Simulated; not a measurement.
# Hg2TeSe (ordered alloy on zincblende lattice): from bands to localised orbitals, part 2 of 4

Aim: build maximally localised Wannier functions for Hg2TeSe (ordered alloy on zincblende lattice) from several sets of trial orbitals, and check spreads and centres, and how well the models interpolate the bands. Plan: PBE, anion s p, 4×4×4; PBE, anion s p, 4×4×2; PBE, anion s p, 6×6×4; PBE, anion p, 4×4×4; PBE, metal d and anion p, 4×4×4; PBE, metal d and anion p, disentangled, 4×4×4; PBE, metal d, 4×4×4; r2SCAN, anion s p, 4×4×4; r2SCAN, anion p, 4×4×4 (level, trial orbitals, Wannier mesh).

Plane waves, PAW; no spin-orbit coupling unless a run is so named. Earlier steps stand in the parts before.

### 4 PBE, anion s p, 6×6×4

input.yaml

```yaml
crystal:
  lattice:
    - [4.5217161933, 0.0, 0.0]
    - [0.0, 4.5217161933, 0.0]
    - [0.0, 0.0, 6.3561645041]
  atoms:
    - { symbol: Se, position: [0.0, 0.0, 0.0] }
    - { symbol: Hg, position: [0.0, 0.5, 0.765458286] }
    - { symbol: Te, position: [0.5, 0.5, 0.5] }
    - { symbol: Hg, position: [0.5, 0.0, 0.234541714] }
kpoints:
  mp_grid: { grid: [4, 4, 4] }
  band_path:
    path:
      - [[0.0, 0.0, 0.0], [6.984261561575e-117, 0.5, -4.87181420854e-68], [0.5, 0.5, 1.283116763581e-33], [0.0, 0.0, 0.0], [-5.200874721664e-50, -4.686808971949e-84, 0.5], [-5.200874721664e-50, 0.5, 0.5], [0.5, 0.5, 0.5], [-5.200874721664e-50, -4.686808971949e-84, 0.5]]
      - [[6.984261561575e-117, 0.5, -4.87181420854e-68], [-5.200874721664e-50, 0.5, 0.5]]
      - [[0.5, 0.5, 1.283116763581e-33], [0.5, 0.5, 0.5]]
    npoints: 10
hamiltonian:
  xc: pbe
scf:
  occupations: { method: fermi_dirac, width: 0.02 }
  n_extra_bands: 6
output:
  forces: false
  stress: false
  eigenvalues: true
  wannier:
    kmesh: [6, 6, 4]
    projections: [{ species: Se, l: s, shell: 4 }, { species: Se, l: p, shell: 4 }]
    minimise: true
    write_hr: true
    conv_tol: 1.0e-08
    max_iter: 3000
```

The run is started by

```sh
> dft run input.yaml --threads 4 --pin off --max-ram 3686MiB --backend cpu --events-out ev --progress --plain --runs-dir out
```

What it wrote:

```text
Warning: RAYON_NUM_THREADS=4 ignored (pool sized by the plan → 4); use --threads N
scf.n_extra_bands = 6 over 36 filled bands (N_el = 72.0): the run solves 42 bands
Engine: dft, x86_64-unknown-linux-gnu
Pseudopotentials: kind: paw
Pseudopotential: Se, paw, valence charge 16, recommended cutoff 420 eV (normal), Se.paw
Pseudopotential: Hg, paw, valence charge 20, recommended cutoff 420 eV (normal), Hg.paw
Pseudopotential: Te, paw, valence charge 16, recommended cutoff 420 eV (normal), Te.paw
Functional definition: PBE
  parameter kappa = 0.804
  parameter beta = 0.06672455060314922
  exchange = pbe_x(kappa = kappa, mu = beta*pi^2/3)
  correlation = pbe_c(beta = beta)
Crystal: 4 atoms, lattice volume = 129.958 Å³
Basis set: ecut = 420 eV, 2509 PW (Γ)
Bands: 42, of which v1, the nominal top of the filled ones, is band 36 counted from 1 (35 counted from 0)
Symmetry: 8 space group operations
Space group: P-4m2 (ITA 115), of the structure as read, at distance tolerance 5.1e-5 Å
k-points: 18 of 64 (time reversal used)
Non-local potential: Se, projectors of the file, l = 0: 2, l = 1: 2, l = 2: 3, l = 3: 1
Non-local potential: Hg, projectors of the file, l = 0: 3, l = 1: 2, l = 2: 2, l = 3: 1
Non-local potential: Te, projectors of the file, l = 0: 2, l = 1: 2, l = 2: 2, l = 3: 2
PAW form: soft (Blöchl's): semilocal exchange-correlation on the pseudo side does not see the compensation charge
PAW one-centre angular grid: Se, 590 points (default); XC on 64 Gauss nodes
PAW one-centre angular grid: Hg, 590 points (default); XC on 64 Gauss nodes
PAW one-centre angular grid: Te, 590 points (default); XC on 64 Gauss nodes
Initial density: superposition of atomic densities (neutral atoms: chi_scale 0, normalization atom), corrected by the library's trained network
Initial wavefunctions: pseudopotential atomic-orbital guess
Functional: x = pbe(κ = 0.804, μ = 0.2195149727645171), c = pbe(β = 0.06672455060314922)
SCF iter   1: F=—  HF=-40076.594858 eV  |F-HF|=—  |Δ(HF+E_count)|=         —  Δρ=1.26e-3  dr2=4.45e-3  ethr=1.77e-3  ⟨swp⟩=7.1  Hψ=2892  notcnv=0
preconditioner: auto → LDOS  [insulator: Δε(μ)=0.540 eV  Ē_g=9.978 eV  σ=0.020 eV  W_gap=0.57  n_scr=36 (ndim 8)  ℏωp=19.5 eV  f_vac=0.202  D(μ)=0.95/eV (n_scr^D=2)  ε∞_Penn≈4.8  β→1.0]
SCF iter   2: F=—  HF=-40076.596172 eV  |F-HF|=—  |Δ(HF+E_count)|=   1.31e-3  Δρ=6.29e-4  dr2=6.87e-4  ethr=6.19e-6  ⟨swp⟩=3.2  Hψ=1744  notcnv=0  defer=33
SCF iter   3: F=—  HF=-40076.596006 eV  |F-HF|=—  |Δ(HF+E_count)|=   1.66e-4  Δρ=1.92e-4  dr2=7.17e-5  ethr=9.55e-7  ⟨swp⟩=2.2  Hψ=1215  notcnv=0  defer=33
SCF iter   4: F=—  HF=-40076.595973 eV  |F-HF|=—  |Δ(HF+E_count)|=   3.22e-5  Δρ=4.03e-5  dr2=2.56e-6  ethr=9.96e-8  ⟨swp⟩=2.3  Hψ=1238  notcnv=0  defer=33
SCF iter   5: F=—  HF=-40076.595974 eV  |F-HF|=—  |Δ(HF+E_count)|=   8.78e-7  Δρ=1.31e-5  dr2=3.06e-7  ethr=3.55e-9  ⟨swp⟩=2.0  Hψ=1248  notcnv=0  defer=33
SCF iter   6: F=-40076.595974 eV  HF=-40076.595974 eV  |F-HF|=1.29e-8  |Δ(HF+E_count)|=   5.93e-8  Δρ=2.82e-6  dr2=7.94e-9  ethr=1.39e-10  ⟨swp⟩=7.7  Hψ=2569  notcnv=0
SCF 1 converged in 6 iterations: F = -40076.595974 eV  dr2 = 7.94e-9
NSCF: frozen V_eff on 93 k-points
NSCF: frozen V_eff on 33 k-points
the Wannier pass solved 33 of the 144 points of its mesh, and has the states at the others by symmetry: states obtained by the crystal's operations at points that were solved too leave a residual of 2.91e-13 eV (read by the count's bands and the next), within 6.67e-6 eV
SCF converged after 6 iterations
Free energy (F): -40076.595974 eV
Harris-Foulkes:  -40076.595974 eV  (|F-HF|=1.29e-8)
Internal energy: -40076.594941 eV  (E = F + TS)
E sigma→0 (E₀):  -40076.595458 eV
Entropy (-TS):   -0.001033 eV (-0.258 meV/atom)
Fermi energy:    8.039869 eV
--- Per-component energies (eV) ---
  E_band       = -1684.830287
  E_kinetic    = 1504.611231
  E_local      = -10850.990057  (includes V_loc(G=0)·N_el)
  E_nonlocal   = -760.014520
  E_hartree    = 5095.039401
  E_xc         = -668.169054
  E_vxc        = -725.330103  (∫ρ·V_xc dr)
  E_paw        = -26462.630203  (= ΣΔE_a)
  E_vpaw       = -1043.189505  (= ΣTr[D̂ρ^β])
  E_aug_tail   = 0.001028  (compensation charges beyond the density's cutoff)
  E_ewald      = -7934.442768
  E_smearing   = -0.001033  (= −TS)
  E_closure    = 0.000000  (closes the sum)
  Σ components = -40076.595974   (vs F -40076.595974, Δ=0.00e0)
--- Band table (eV; the first three rows and the last of 18) ---
  k-point 0: bands = ["-106.4987", "-106.4987", "-54.9712", "-54.9712", "-54.9639", "-54.9637", "-54.9490", "-54.9490", "-39.4685", "-39.4658", "-39.4567", "-39.4567", "-39.4509", "-28.4372", "-28.4372", "-28.4371", "-28.4176", "-28.4099", "-4.9079", "-3.1862", "1.0289", "1.0289", "1.0363", "1.2115", "1.3994", "1.3994", "1.5773", "1.5807", "1.6612", "1.9642", "3.0190", "5.8883", "5.8883", "7.0492", "7.9902", "8.0368", "8.0368", "10.2841", "10.9105", "12.9137", "12.9341", "12.9341"]
  k-point 1: bands = ["-106.4987", "-106.4987", "-54.9713", "-54.9713", "-54.9639", "-54.9637", "-54.9490", "-54.9490", "-39.4685", "-39.4658", "-39.4567", "-39.4567", "-39.4509", "-28.4372", "-28.4372", "-28.4371", "-28.4176", "-28.4099", "-4.8859", "-3.2174", "1.0472", "1.0723", "1.0723", "1.1925", "1.3362", "1.3362", "1.5568", "1.5900", "1.6518", "1.7038", "3.6386", "6.0806", "6.1243", "6.1243", "7.6712", "7.6712", "8.9872", "10.3063", "11.0394", "12.1654", "13.4296", "13.4296"]
  k-point 2: bands = ["-106.4987", "-106.4987", "-54.9713", "-54.9713", "-54.9639", "-54.9638", "-54.9490", "-54.9490", "-39.4685", "-39.4658", "-39.4567", "-39.4567", "-39.4509", "-28.4372", "-28.4372", "-28.4371", "-28.4176", "-28.4099", "-4.8631", "-3.2496", "1.1045", "1.1090", "1.1630", "1.1630", "1.2263", "1.2263", "1.5195", "1.5850", "1.6039", "1.6377", "4.5563", "5.0484", "6.5395", "6.5395", "7.1418", "7.1418", "9.9197", "10.1703", "11.1713", "11.5667", "14.3549", "14.3549"]
  k-point 17: bands = ["-106.4987", "-106.4987", "-54.9713", "-54.9713", "-54.9638", "-54.9638", "-54.9492", "-54.9491", "-39.4684", "-39.4658", "-39.4568", "-39.4568", "-39.4508", "-28.4375", "-28.4375", "-28.4366", "-28.4166", "-28.4101", "-4.6058", "-2.8481", "1.2561", "1.2561", "1.2646", "1.3877", "1.5355", "1.5355", "1.5496", "1.5496", "2.0287", "2.2033", "2.8839", "2.8839", "5.4675", "5.6668", "5.7347", "5.7347", "11.1712", "11.1712", "12.6225", "13.2331", "13.5600", "13.7581"]
Wannier search: line search 1 of at most 3000: gauge-dependent spread (as the search counts it) 2.2420486 Å², largest recent change 9.3e-2 Å² and fall left 2.2e-4 Å² against conv_tol 1.0e-8 Å², 0 stops escaped
```

It took 11 s on 4 threads of AMD EPYC 7R43 (Zen 3), shared host; peak memory 0.73 GiB.

wannier.win names the bands that the functions span: 19, combinations of 31-36 (counted from 1; 36 are filled). Combinations are drawn from entangled bands, so such a model needn't follow any one band.

The head of wannier.spreads.toml:

```toml
omega_i_ang2 = 21.145803515971835
omega_d_ang2 = 0.0289482278556204
omega_od_ang2 = 0.4505682961777766
omega_total_ang2 = 21.62532004000523
least_projectability = 0.502418664234973
b_vectors_match_mmn = true
n_iter = 20
converged = true
rejected_fitted_steps = 0
```

The functions (centres in Å, on-site energies from the highest level of the last filled band):

```
n       x       y       z  spread (Å²)  on-site (eV)  nearest atoms  distance (Å)
1  -0.670   0.000   0.479        5.406        -5.185            Se1          0.82
2   0.000   0.670  -0.479        5.406        -5.185            Se1          0.82
3   0.670   0.000   0.479        5.406        -5.185            Se1          0.82
4   0.000  -0.670  -0.479        5.406        -5.185            Se1          0.82
```

Along the path each interpolated band stays within 0.01, 1.31, 1.27, 0.28 eV of the nearest computed level, from the lowest band up.

Misses of an eV or more mean that the model does not follow those bands.

### 5 PBE, anion p, 4×4×4

Edit input.yaml of step 4 so:

```diff
@@ -28,4 +28,4 @@
   wannier:
-    kmesh: [6, 6, 4]
-    projections: [{ species: Se, l: s, shell: 4 }, { species: Se, l: p, shell: 4 }]
+    kmesh: [4, 4, 4]
+    projections: [{ species: Se, l: p, shell: 4 }]
     minimise: true
```

The run is started by

```sh
> dft run input.yaml --threads 4 --pin off --max-ram 3686MiB --backend cpu --events-out ev --progress --plain --runs-dir out
```

What it wrote:

```text
Warning: RAYON_NUM_THREADS=4 ignored (pool sized by the plan → 4); use --threads N
scf.n_extra_bands = 6 over 36 filled bands (N_el = 72.0): the run solves 42 bands
[... 10 set-up lines as earlier in the session ...]
Crystal: 4 atoms, lattice volume = 129.958 Å³
Basis set: ecut = 420 eV, 2509 PW (Γ)
Bands: 42, of which v1, the nominal top of the filled ones, is band 36 counted from 1 (35 counted from 0)
[... 2 set-up lines as earlier in the session ...]
k-points: 18 of 64 (time reversal used)
[... 10 set-up lines as earlier in the session ...]
SCF iter   1: F=—  HF=-40076.594858 eV  |F-HF|=—  |Δ(HF+E_count)|=         —  Δρ=1.26e-3  dr2=4.45e-3  ethr=1.77e-3  ⟨swp⟩=7.1  Hψ=2892  notcnv=0
preconditioner: auto → LDOS  [insulator: Δε(μ)=0.540 eV  Ē_g=9.978 eV  σ=0.020 eV  W_gap=0.57  n_scr=36 (ndim 8)  ℏωp=19.5 eV  f_vac=0.202  D(μ)=0.95/eV (n_scr^D=2)  ε∞_Penn≈4.8  β→1.0]
SCF iter   2: F=—  HF=-40076.596172 eV  |F-HF|=—  |Δ(HF+E_count)|=   1.31e-3  Δρ=6.29e-4  dr2=6.87e-4  ethr=6.19e-6  ⟨swp⟩=3.2  Hψ=1744  notcnv=0  defer=33
SCF iter   3: F=—  HF=-40076.596006 eV  |F-HF|=—  |Δ(HF+E_count)|=   1.66e-4  Δρ=1.92e-4  dr2=7.17e-5  ethr=9.55e-7  ⟨swp⟩=2.2  Hψ=1215  notcnv=0  defer=33
SCF iter   4: F=—  HF=-40076.595973 eV  |F-HF|=—  |Δ(HF+E_count)|=   3.22e-5  Δρ=4.03e-5  dr2=2.56e-6  ethr=9.96e-8  ⟨swp⟩=2.3  Hψ=1238  notcnv=0  defer=33
SCF iter   5: F=—  HF=-40076.595974 eV  |F-HF|=—  |Δ(HF+E_count)|=   8.78e-7  Δρ=1.31e-5  dr2=3.06e-7  ethr=3.55e-9  ⟨swp⟩=2.0  Hψ=1248  notcnv=0  defer=33
SCF iter   6: F=-40076.595974 eV  HF=-40076.595974 eV  |F-HF|=1.29e-8  |Δ(HF+E_count)|=   5.93e-8  Δρ=2.82e-6  dr2=7.94e-9  ethr=1.39e-10  ⟨swp⟩=7.7  Hψ=2569  notcnv=0
SCF 1 converged in 6 iterations: F = -40076.595974 eV  dr2 = 7.94e-9
NSCF: frozen V_eff on 93 k-points
NSCF: frozen V_eff on 21 k-points
the Wannier pass solved 21 of the 64 points of its mesh, and has the states at the others by symmetry: states obtained by the crystal's operations at points that were solved too leave a residual of 3.63e-13 eV (read by the count's bands and the next), within 8.33e-6 eV
SCF converged after 6 iterations
Free energy (F): -40076.595974 eV
Harris-Foulkes:  -40076.595974 eV  (|F-HF|=1.29e-8)
Internal energy: -40076.594941 eV  (E = F + TS)
E sigma→0 (E₀):  -40076.595458 eV
Entropy (-TS):   -0.001033 eV (-0.258 meV/atom)
Fermi energy:    8.039869 eV
--- Per-component energies (eV) ---
  E_band       = -1684.830287
  E_kinetic    = 1504.611231
  E_local      = -10850.990057  (includes V_loc(G=0)·N_el)
  E_nonlocal   = -760.014520
  E_hartree    = 5095.039401
  E_xc         = -668.169054
  E_vxc        = -725.330103  (∫ρ·V_xc dr)
  E_paw        = -26462.630203  (= ΣΔE_a)
  E_vpaw       = -1043.189505  (= ΣTr[D̂ρ^β])
  E_aug_tail   = 0.001028  (compensation charges beyond the density's cutoff)
  E_ewald      = -7934.442768
  E_smearing   = -0.001033  (= −TS)
  E_closure    = 0.000000  (closes the sum)
  Σ components = -40076.595974   (vs F -40076.595974, Δ=0.00e0)
--- Band table (eV; the first three rows and the last of 18) ---
  k-point 0: bands = ["-106.4987", "-106.4987", "-54.9712", "-54.9712", "-54.9639", "-54.9637", "-54.9490", "-54.9490", "-39.4685", "-39.4658", "-39.4567", "-39.4567", "-39.4509", "-28.4372", "-28.4372", "-28.4371", "-28.4176", "-28.4099", "-4.9079", "-3.1862", "1.0289", "1.0289", "1.0363", "1.2115", "1.3994", "1.3994", "1.5773", "1.5807", "1.6612", "1.9642", "3.0190", "5.8883", "5.8883", "7.0492", "7.9902", "8.0368", "8.0368", "10.2841", "10.9105", "12.9137", "12.9341", "12.9341"]
  k-point 1: bands = ["-106.4987", "-106.4987", "-54.9713", "-54.9713", "-54.9639", "-54.9637", "-54.9490", "-54.9490", "-39.4685", "-39.4658", "-39.4567", "-39.4567", "-39.4509", "-28.4372", "-28.4372", "-28.4371", "-28.4176", "-28.4099", "-4.8859", "-3.2174", "1.0472", "1.0723", "1.0723", "1.1925", "1.3362", "1.3362", "1.5568", "1.5900", "1.6518", "1.7038", "3.6386", "6.0806", "6.1243", "6.1243", "7.6712", "7.6712", "8.9872", "10.3063", "11.0394", "12.1654", "13.4296", "13.4296"]
  k-point 2: bands = ["-106.4987", "-106.4987", "-54.9713", "-54.9713", "-54.9639", "-54.9638", "-54.9490", "-54.9490", "-39.4685", "-39.4658", "-39.4567", "-39.4567", "-39.4509", "-28.4372", "-28.4372", "-28.4371", "-28.4176", "-28.4099", "-4.8631", "-3.2496", "1.1045", "1.1090", "1.1630", "1.1630", "1.2263", "1.2263", "1.5195", "1.5850", "1.6039", "1.6377", "4.5563", "5.0484", "6.5395", "6.5395", "7.1418", "7.1418", "9.9197", "10.1703", "11.1713", "11.5667", "14.3549", "14.3549"]
  k-point 17: bands = ["-106.4987", "-106.4987", "-54.9713", "-54.9713", "-54.9638", "-54.9638", "-54.9492", "-54.9491", "-39.4684", "-39.4658", "-39.4568", "-39.4568", "-39.4508", "-28.4375", "-28.4375", "-28.4366", "-28.4166", "-28.4101", "-4.6058", "-2.8481", "1.2561", "1.2561", "1.2646", "1.3877", "1.5355", "1.5355", "1.5496", "1.5496", "2.0287", "2.2033", "2.8839", "2.8839", "5.4675", "5.6668", "5.7347", "5.7347", "11.1712", "11.1712", "12.6225", "13.2331", "13.5600", "13.7581"]
Wannier search: line search 1 of at most 3000: gauge-dependent spread (as the search counts it) 0.8288354 Å², largest recent change 4.1e-2 Å² and fall left 5.4e-5 Å² against conv_tol 1.0e-8 Å², 0 stops escaped
```

Run time: 9.9 s. Hardware: 4 threads of AMD EPYC 7R43 (Zen 3), shared host; peak memory 0.7 GiB.

wannier.win, as written (k points left out):

```
! dft wannier90 interface
! projections by site (counted from 0) and shell: 0 4P
! states of the run's bands (counted from 1): combinations of 31-36
! their least projectability: 0.5051
num_bands = 3
num_wann  = 3
num_iter  = 2000
conv_tol = 1e-8
conv_window = 5
guiding_centres = true
write_hr = true

begin unit_cell_cart
Ang
  4.5217161933  0.0  0.0
  0.0  4.5217161933  0.0
  0.0  0.0  6.3561645041
end unit_cell_cart

begin atoms_frac
Se  0.0  0.0  0.0
Hg  0.0  0.5  0.765458286
Te  0.5  0.5  0.5
Hg  0.5  0.0  0.234541714
end atoms_frac

mp_grid = 4 4 4
```

wannier.win names the bands that the functions span: combinations of 31-36 (counted from 1; 36 are filled). Combinations are drawn from entangled bands, so such a model needn't follow any one band.

The head of wannier.spreads.toml:

```toml
omega_i_ang2 = 18.194359666292755
omega_d_ang2 = 0.04887336866684995
omega_od_ang2 = 0.6607630362501616
omega_total_ang2 = 18.903996071209768
least_projectability = 0.5050825587136865
b_vectors_match_mmn = true
n_iter = 25
converged = true
rejected_fitted_steps = 1
```

The functions (centres in Å, on-site energies from the highest level of the last filled band):

```
n       x      y       z  spread (Å²)  on-site (eV)  nearest atoms  distance (Å)
1   0.454  0.000   0.244        6.163        -2.593            Se1          0.52
2  -0.454  0.000   0.244        6.163        -2.593            Se1          0.52
3   0.000  0.000  -0.485        6.578        -2.733            Se1          0.49
```

The largest hoppings ⟨m, 0|H|n, R⟩, one of each Hermitian pair (signs follow the phases of the functions):

```
m  n       R  distance (Å)  t (eV)
3  3   0 1 0          4.52   0.667
1  2   1 0 0          3.61   0.520
1  1   1 0 0          4.52   0.284
2  2   1 0 0          4.52   0.284
2  1   1 0 0          5.43   0.246
3  3   1 0 0          4.52  -0.159
1  2   0 0 0          0.91  -0.142
1  1   0 1 0          4.52  -0.129
2  2   0 1 0          4.52  -0.129
1  2  1 -1 0          5.79   0.102
1  2   1 1 0          5.79   0.102
3  1   0 1 0          4.60   0.096
3  2   0 1 0          4.60  -0.096
2  3   0 1 0          4.60   0.096
```

Interpolated bands at the corners of the path, eV from the highest level of the last filled band:

```
point     e1     e2     e3
    Γ  -2.15  -2.15  -2.10
    X  -3.98  -2.29  -1.24
    M  -3.57  -3.57  -2.30
    Γ  -2.15  -2.15  -2.10
    Z  -2.99  -1.50  -1.50
    R  -5.01  -1.96  -1.23
    A  -3.52  -3.52  -2.57
    Z  -2.99  -1.50  -1.50
    X  -3.98  -2.29  -1.24
    R  -5.01  -1.96  -1.23
    M  -3.57  -3.57  -2.30
    A  -3.52  -3.52  -2.57
```

Along the path each interpolated band stays within 1.29, 1.27, 0.21 eV of the nearest computed level, from the lowest band up.

Misses of an eV or more mean that the model does not follow those bands.

[end of part 2 of 4]
